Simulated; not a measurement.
Below is a relaxed structure of Ga₃B₂Sb₅. The cell was found from a structure generator's guess, not taken from experiment.

Computed with DFT PBE, scalar-relativistic, plane waves, PAW. Cutoff 420 eV, Γ-centred mesh, Gaussian smearing, no spin polarisation.

```yaml
crystal:
  lattice:
    - [-2.04425, 10.24746, 2.95442]
    - [2.04425, -10.24746, 2.95442]
    - [2.04425, 10.24746, -2.95442]
  atoms:
    - { symbol: Ga, position: [0.20105, 0.00102, 0.20003] }
    - { symbol: Ga, position: [0.80099, 0.00102, 0.79997] }
    - { symbol: Ga, position: [0.00013, 0.00013, 0.00000] }
    - { symbol: B, position: [0.40756, 0.00182, 0.40574] }
    - { symbol: B, position: [0.59608, 0.00182, 0.59426] }
    - { symbol: Sb, position: [0.91092, 0.22425, 0.68666] }
    - { symbol: Sb, position: [0.53759, 0.22425, 0.31334] }
    - { symbol: Sb, position: [0.18909, 0.28890, 0.90018] }
    - { symbol: Sb, position: [0.71787, 0.21787, 0.50000] }
    - { symbol: Sb, position: [0.38872, 0.28890, 0.09982] }
```

The zero of energy is the elements' standard structures at the same level; no fitted shifts are applied.

(1) Find its symmetry and describe it.

(2) What is its formation energy per atom?

(3) Is it a metal?

## Answers

(1) Imm2 (No. 44), with Ga and B ordered on zinc blende sites. Conventional cell: a = 4.089 Å, b = 20.495 Å, c = 5.909 Å. Ga on a site of symmetry m is surrounded by 4 Sb at 2.63–2.67 Å; around Ga on a site of symmetry mm2 lie 4 Sb at 2.64–2.66 Å; B is surrounded by 4 Sb at 2.31–2.40 Å; around Sb on a site of symmetry m lie 1 B at 2.31 Å and 3 Ga at 2.63–2.67 Å; 2 more sites not described.

(2) +0.15 eV/atom. It can't be a ground state, since the elements alone are lower.

(3) There is no gap on the 12×12×12 mesh, but valence and conduction bands meet within 0.015 eV, so at this level it has a zero gap rather than a metal's Fermi surface.

The last run used a 12×12×12 mesh for its 10-atom cell and Gaussian smearing of 0.10 eV. Spin–orbit coupling, which can matter for Sb, is left out. The zero gap may come from the functional, which often closes small gaps, or the cell may be a true semimetal. A structure relaxed within its symmetry needn't be a true minimum.

Wall time of the runs with 10 atoms in the input, where recorded: PBE single point, 12 s; PBE cell relaxation (2 runs), 96 s to 8.8 min each. They ran on 4 threads of Intel Xeon Platinum 8488C (Sapphire Rapids). Launch command: `dft run input.yaml --threads 4 --pin off --max-ram 8192MiB --backend cpu --events-out ev --progress --plain --runs-dir out`. This isn't a like-for-like benchmark. The hosts were shared, so the times are rough. The program was a development build.
